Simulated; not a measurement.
## two structures of In3As: a comparison of enthalpies under pressure, step by step

With the program through its Python package.

The cells in order, each with its output:

**Cell 1**
```python
import dft as az
import numpy as np
from tabulate import tabulate
```

**Cell 2**
```python
def reo3(a_site, b_site, a):
    return (
        az.Lattice.cubic(a)
        .space_group(221)
        .atom(a_site, (0, 0, 0))
        .atom(b_site, (0.5, 0, 0))
    )
```

**Cell 3**
```python
def cu3au(A, B, a):
    return (
        az.Lattice.cubic(a)
        .space_group(221)
        .atom(A, (0, 0, 0))
        .atom(B, (0, 0.5, 0.5))
    )
```

**Cell 4**
```python
def solve(name, crystal, pressure=0.0):
    calc = crystal.calculation()
    calc = calc.basis(21 * az.Ha).kpoints(spacing=0.44)
    calc = calc.occupations("fermi_dirac", width=0.02)
    calc = calc.relax(force_tolerance=0.03, cell=True, pressure=pressure)
    return calc.run(threads=1, pin="off")
```

**Cell 5**
```python
def volume_per_atom(outcome):
    return abs(np.linalg.det(outcome.lattice.cell_ang)) / len(outcome.lattice.sites)
```

**Cell 6**
```python
phases = {}
phases["ReO3"] = reo3("As", "In", 5.1)
phases["Cu3Au"] = cu3au("As", "In", 4.67)
```

**Cell 7**
```python
# enthalpy per atom at each pressure
pressures = [0, 10, 20, 30]
enthalpy, volume = {name: [] for name in phases}, {name: [] for name in phases}
for p in pressures:
    for name, crystal in phases.items():
        o = solve(name, crystal, pressure=p)
        volume[name].append(volume_per_atom(o))
        enthalpy[name].append(o.report["energy_sigma0_ev"] / len(o.lattice.sites) + p * volume[name][-1] / 160.21766)
gap = np.array(enthalpy["Cu3Au"]) - np.array(enthalpy["ReO3"])
rows = [(p, va, vb, 1000 * d) for p, va, vb, d in zip(pressures, volume["ReO3"], volume["Cu3Au"], gap)]
print(tabulate(rows, headers=["P (GPa)", "V ReO3 (A^3/atom)", "V Cu3Au (A^3/atom)", "H(Cu3Au) - H(ReO3) (meV/atom)"], floatfmt=".4f", tablefmt="psql"))
crossings = [p0 - g0 * (p1 - p0) / (g1 - g0) for p0, p1, g0, g1 in zip(pressures, pressures[1:], gap, gap[1:]) if g0 * g1 < 0]
print("crossing near", [round(float(p), 1) for p in crossings], "GPa") if crossings else print("no crossing in this range")
```
Output:
```text
+-----------+---------------------+----------------------+---------------------------------+
|   P (GPa) |   V ReO3 (A^3/atom) |   V Cu3Au (A^3/atom) |   H(Cu3Au) - H(ReO3) (meV/atom) |
|-----------+---------------------+----------------------+---------------------------------|
|         0 |             41.5343 |              25.4229 |                       -695.1131 |
|        10 |             32.4153 |              21.6552 |                      -1489.8130 |
|        20 |             28.6361 |              19.7707 |                      -2093.4476 |
|        30 |             26.3179 |              18.4531 |                      -2614.7094 |
+-----------+---------------------+----------------------+---------------------------------+
no crossing in this range
```

Notes:
- Total energies depend on the potentials; only differences at equal settings carry meaning.
- At a fixed pressure a relaxation lowers the enthalpy F + PV, while F alone can rise.
- For the metals among these phases the mesh is modest: differences between phases can be off by up to 40 meV an atom.
- No functional is typed, so the default, PBE, holds.
- Only these two structures are compared, at zero temperature and with their symmetry kept; either may be hypothetical, and another phase may be lower than both. Differences under about 40 meV an atom lie within the error of mesh and functional.
- The cells are prototypes set up for this calculation and needn't exist.
- Finished in 110 s on 1 thread of Arm Neoverse V1, with other jobs on the host, peak memory 0.53 GiB.

(Lines on the test bed's own set-up are left out of the output.)
